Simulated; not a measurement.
**A plane-wave run on CsBr**

The input, for the program (plane waves, PAW):

```yaml
crystal:
  lattice:
    - [0.0, 3.458695, 3.458695]
    - [3.458695, 0.0, 3.458695]
    - [3.458695, 3.458695, 0.0]
  atoms:
    - { symbol: Cs, position: [0.0, 0.0, 0.0] }
    - { symbol: Br, position: [0.5, 0.5, 0.5] }
  symmetry: { tolerance: 0.0003 }
kpoints:
  mp_grid: { grid: [7, 7, 7], shift: [0, 0, 0] }
  band_path:
    path:
      - [0.0, 0.0, 0.0]
      - [0.5, 0.0, 0.5]
      - [0.625, 0.25, 0.625]
      - [0.375, 0.375, 0.75]
      - [0.0, 0.0, 0.0]
      - [0.5, 0.5, 0.5]
      - [0.5, 0.25, 0.75]
      - [0.5, 0.0, 0.5]
    npoints: 8
magnetization:
  spin_polarized: false
scf:
  occupations: { method: methfessel_paxton, width: 0.0441 }
  lower_state_search: "off"
  max_iter: 200
hamiltonian:
  pseudopotentials: { kind: paw }
  xc: r2scan
basis:
  ecutwfc: 500
  fft_grid_basis: typed
output:
  forces: true
  stress: true
  eigenvalues: true
  bader: true
  populations: true
  elf: true
  write_potential: true
  volumetric_format: npy
  dos:
    e_range: [-12, 8]
    de: 0.05
    projected: { site_lists: { Br: [Br], Cs: [Cs] } }
checkpoint:
  read: saved_state
```

The run starts from an earlier solution of this cell. 

Excerpt of what it printed:

```
Pseudopotentials: kind: paw
Pseudopotential: Cs, paw, valence charge 9, recommended cutoff 500 eV (meta_gga), Cs.paw
Pseudopotential: Br, paw, valence charge 7, recommended cutoff 500 eV (meta_gga), Br.paw
Functional definition: r2SCAN
  exchange = r2scan_x(k0 = k0, k1 = k1, a1 = a1)
  correlation = r2scan_c
Crystal: 2 atoms, lattice volume = 82.750 Å³
Basis set: ecut = 500 eV, 2085 PW (Γ), exchange–correlation on 144×144×144 points (64 copies of the dense FFT grid, shifted against one another)
Bands: 12, of which v1, the nominal top of the filled ones, is band 8 counted from 1 (7 counted from 0)
Symmetry: 48 space group operations
Space group: Fm-3m (ITA 225), of the structure as read, at distance tolerance 1.3e-3 Å
k-points: 20 of 343
Initial density: read from a saved state, or passed on in memory by an earlier SCF of this step, an earlier step, the calling program or the single point that the run made first
Functional: x = r2scan, c = r2scan; τ floored in thin density (d = 2e-4 eV/Å³)
SCF iter   1: F=—  Δρ=1.70e-4  dr2=1.49e-5  dr2_τ=6.21e-5
SCF iter   2: F=—  S|Δr|=    0.00e0  Δρ=8.48e-5  dr2=2.58e-6  dr2_τ=6.94e-6
SCF iter   3: F=—  S|Δr|=    0.00e0  Δρ=2.46e-5  dr2=3.62e-7  dr2_τ=5.54e-7
SCF iter   4: F=-8482.6988 eV  S|Δr|=    0.00e0  Δρ=6.46e-6  dr2=2.47e-8  dr2_τ=2.60e-8
Free energy (F): -8482.6988 eV
Harris-Foulkes:  -8482.6988 eV  (|F-HF|=2.77e-8)
Internal energy: -8482.6988 eV  (E = F + TS)
E sigma→0 (E₀):  -8482.6988 eV
Fermi energy:    4.6471 eV
--- Per-component energies (eV) ---
  E_band       = -71.1433
  E_kinetic    = 279.7102
  E_local      = -461.6563  (includes V_loc(G=0)·N_el)
  E_nonlocal   = 99.4278
  E_hartree    = 142.2643
  E_xc         = -415.6070
  E_vxc        = -255.2795  (∫ρ·V_xc dr)
  E_paw        = -7363.4495  (= ΣΔE_a)
  E_vpaw       = -30.3399  (= ΣTr[D̂ρ^β])
  E_aug_tail   =  0.0000  (compensation charges beyond the density's cutoff)
  E_vtau       = 12.4657  (kinetic-family band-sum trace: ∫τ·v_τ [+ j·A + Jᵃ·Aᵃ] dr)
  E_ewald      = -763.2802
  E_core_change = -0.1083  (= ΣΔE_core)
  E_smearing   =  0.0000  (= −TS)
--- Stress (GPa, compression-positive) ---
        3.1572       0.0000       0.0000
        0.0000       3.1572       0.0000
        0.0000       0.0000       3.1572
  P = ⅓ Tr σ = 3.1572 GPa (31.572 kbar)
--- Löwdin populations: 2 sites ---
  site symbol       q [e]
     0     Cs      8.2425
     1     Br      7.6901
  spilling = 0.0042 (of n_electrons = 16.0000)
--- Bader charges: 2 sites ---
  site symbol  charge [e]  shift [e]
     0     Cs      0.8150     0.0000
     1     Br     -0.8150     0.0000
```

Origin: a known structure type with other elements, at an estimated volume, so it need not be a known compound.

Cost: the run behind this (2 atoms in its input) took 12 s (wall time) on one thread (processor not recorded). The program was a development build.
